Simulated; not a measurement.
Screening candidate structures of Mg5Te3

Theory: DFT PBE, scalar-relativistic, plane waves, PAW. Each cell gets a short relaxation within its symmetry: 420 eV, a coarse mesh through Γ, smearing of 0.2 eV, at most 16 steps to 0.08 eV/Å and 0.8 GPa. No spin polarisation. Energies are free energies per atom, good to about 0.1 eV/atom between metallic cells, end volumes are rough, and groups of ends are read at 0.1 Å.

The candidates are structure types from databases with the species swapped and random cells on Wyckoff sites, with guessed sizes.

```tsv
#	made from	sites	V start (Å³/atom)
1	random sites (R-3m)	Mg 9d, 6c; Te 9e	26.8
2	random sites (F-43m)	Mg 16e, 4c; Te 4b, 4a, 4d	22.8
3	random sites (P-3m1)	Mg 3f, 2c; Te 2d, 1b	28.3
4	random sites (R-3m)	Mg 9e, 6c; Te 9d	23.1
5	random sites (P4mm)	Mg 2c, 2c, 1a; Te 2c, 1b	23.2
6	random sites (R3m)	Mg 9b, 3a, 3a; Te 9b	27.0
7	random sites (Pm-3m)	Mg 3c, 1a, 1b; Te 3d	23.9
8	random sites (P6/mmm)	Mg 1b, 3f, 1a; Te 3g	25.2
9	random sites (P4/mmm)	Mg 4j, 1a; Te 1d, 2g	26.6
10	Ti3Al5 cell (Pmmm)	Mg 1c, 1a, 1f, 2s; Te 2r, 1h	24.7
11	random sites (Pm-3m)	Mg 3d, 1b, 1a; Te 3c	22.6
12	random sites (P4/mmm)	Mg 4n, 1b; Te 1c, 2e	28.8
13	Li3Mg5 cell (I4/mmm)	Mg 8f, 2a; Te 4c, 2b	31.4
14	random sites (Im-3m)	Mg 8c, 2a; Te 6b	24.8
15	random sites (P4/mmm)	Mg 1d, 2g, 2f; Te 1a, 2e	23.8
16	Ti3Pd5 cell (P4/mmm)	Mg 2g, 1a, 2h; Te 2h, 1b	24.5
17	Ti3Al5 cell (P4/mmm)	Mg 4i, 1a; Te 1b, 1c, 1d	24.6
18	random sites (I4/mmm)	Mg 8f, 2b; Te 2a, 4e	26.7
19	Zn5Pd3 cell (P4/mmm)	Mg 2g, 2g, 1c; Te 2h, 1d	22.5
20	Yb3Si5 cell (P-62m)	Mg 2d, 3g; Te 3f	28.2
```

Q: Which candidates end lowest after the short relaxation, and how do the others rank?

A: The lowest end has space group Pm-3m (No. 221) and 27.5 Å³/atom; candidates 7 and 11 both fall into it. The lowest start before relaxing, candidate 7, is one of them. 4 other ends lie within 0.1 eV/atom of it, so the top isn't resolved yet.

```tsv
#	E start (eV/atom)	E end (eV/atom)	end group	V end (Å³/atom)	finished	same end as
7	0.07	0.00	Pm-3m	27.5	yes	-
11	0.13	0.00	Pm-3m	27.1	yes	7
10	0.17	0.01	Pmmm	25.2	yes	-
19	0.16	0.03	P4/mmm	25.3	yes	-
6	3.38	0.06	R3m	30.9	stopped early	-
20	0.43	0.08	P-62m	25.9	yes	-
16	0.15	0.12	P4/mmm	25.5	yes	-
17	0.29	0.15	P4/mmm	25.6	yes	-
13	0.33	0.19	I4/mmm	24.9	yes	-
3	0.54	0.19	P-3m1	34.0	yes	-
14	0.20	0.20	Im-3m	25.4	yes	-
1	0.97	0.27	R-3m	32.6	yes	-
15	0.80	0.28	P4/mmm	34.6	yes	-
12	2.42	0.32	P4/mmm	46.0	yes	-
5	2.49	0.36	P4mm	32.9	yes	-
8	0.71	0.42	P6/mmm	28.2	yes	-
4	1.35	0.46	R-3m	32.6	yes	-
18	3.77	0.76	I4/mmm	50.5	yes	-
2	4.56	0.93	F-43m	59.3	yes	-
9	2.64	1.01	P4/mmm	49.0	yes	-
```

Energies count from the lowest end; groups are read at 0.1 Å. Cells stopped early, at the step cap or the time limit, are upper bounds. Ends are matched loosely, so a merged end can be a slightly distorted copy, and ends listed apart can be strained forms of one structure.

These runs have no spin–orbit coupling, which can matter for Te. The runs shown took about 23 CPU minutes on Intel(R) Xeon(R) Platinum 8259CL CPU @ 2.50GHz (Skylake/Cascade Lake), a shared host. Some types were kept out of the candidates beforehand, so the set may lack a known form.
